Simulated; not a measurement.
# AgI under compression and expansion

```yaml
crystal:
  lattice:
    - [0.00000, 3.07888, 3.07888]
    - [3.07888, 0.00000, 3.07888]
    - [3.07888, 3.07888, 0.00000]
  atoms:
    - { symbol: Ag, position: [0.00000, 0.00000, 0.00000] }
    - { symbol: I, position: [0.50000, 0.50000, 0.50000] }
```

The cell was built from the rocksalt type and relaxed in the same program, and has space group Fm-3m; it needn't be a known or the stable phase.

Spin–orbit coupling is left out, though it moves levels of the heavy atoms by tenths of an eV or more.

Levels of theory: DFT, PBE, all-electron LAPW, scalar-relativistic; DFT, PBE, PAW with the program's default frozen-core files, scalar-relativistic.

For LAPW: a Γ-centred 11×11×11 k mesh, Fermi–Dirac smearing of 0.08 eV, basis error target 0.25 meV/atom, no spin polarisation. PAW takes a cutoff of 420 eV at this cell. The runs share mesh, smearing and spin set-up. Plane-wave (PAW) pressures include the program's estimate of the Pulay term.

The cell above is scaled evenly, with fractional coordinates and shape held.

```csv
V/V(cell),V (Å³/atom),"P, LAPW (GPa)","P, PAW (GPa)","gap on the k mesh, LAPW (eV)","free energy over the lowest listed, PAW (meV/atom)"
0.9405,27.450,2.52,2.51,0.66,12.8
0.9700,28.311,1.16,1.15,0.75,3.1
1.0000,29.186,0.01,0.00,0.82,0.0
1.0300,30.062,-0.93,-0.94,0.90,2.6
1.0600,30.937,?,?,?,?
```

Q: Fill in the row V/V(cell) = 1.0600.

A: P, LAPW (GPa) = -1.71, P, PAW (GPa) = -1.72, gap on the k mesh, LAPW (eV) = 0.96, free energy over the lowest listed, PAW (meV/atom) = 10.0.

Q: What do Birch–Murnaghan fits to the pressures give?

A: LAPW: V0 = 29.19 Å³/atom, B0 = 35 GPa, B0′ = 5.4; PAW: V0 = 29.19 Å³/atom, B0 = 35 GPa, B0′ = 5.4.

PAW's V0 lies -0.02 % from the all-electron value and its B0 0.1 %. Symmetry fixes shape and coordinates here, so this is the relaxed modulus.

Time and hardware: 10 timed runs behind this (inputs of 2 atoms) took 5 to 33 s of wall time each (median 17 s), on one thread of Arm Neoverse V2. Launch command: `dft run input.yaml --threads 1 --pin off --max-ram 2048MiB --backend cpu --events-out ev --progress --plain --runs-dir out`. The hosts were shared with other jobs. The program was a development build.
